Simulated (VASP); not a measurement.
Write the native input for VASP 6.6.1 that does the following.

```yaml
Task: electric field gradients
Functional: PBEsol
Potentials_or_basis: VASP PAW PBE potentials, release 64 (B)
Cutoff: 520 eV
k_mesh: 18 × 18 × 18
Occupations: fermi-dirac, width 0.08 eV
Spin: no spin polarisation
Dipole_correction: no
Further_INCAR_settings: ALGO = Normal; EDIFF = 1e-08; NBANDS = 8
```

The structure of B lies in POSCAR:

```
B
1.0
   -1.1538004908      1.1538004908      1.1538004908
    1.1538004908     -1.1538004908      1.1538004908
    1.1538004908      1.1538004908     -1.1538004908
B
1
Direct
    0.0000000000      0.0000000000      0.0000000000
```

This isn't the form of B at room conditions, which is rhombohedral.

One way to write it, as run:

INCAR

```
PREC = Accurate
ENCUT = 520
EDIFF = 1E-8
ISMEAR = -1
SIGMA = 0.08
LREAL = F
LASPH = T
NELM = 100
ALGO = Normal
ISIF = 2
LWAVE = F
LCHARG = F
GGA = PS
LEFG = T
NBANDS = 8
```

KPOINTS

```
regular mesh
0
Gamma
  18 18 18
```

Potentials or basis: VASP PAW PBE potentials, release 64 (B).

Launch:

```console
$ cat potpaw_PBE.64/B/POTCAR > POTCAR
$ mpirun -np 1 vasp_std > vasp.out
```

It gave:

- Pressure: -2.8 GPa
- Band gap on the k mesh: none (metal or under the smearing width)

Caveat: the PAW data sets were made with another functional, which shifts forces and pressure a little.

Wall time 4.6 s on 1 thread of Intel(R) Xeon(R) 6975P-C (Granite Rapids), on a shared host, peak memory 0.1 GiB.
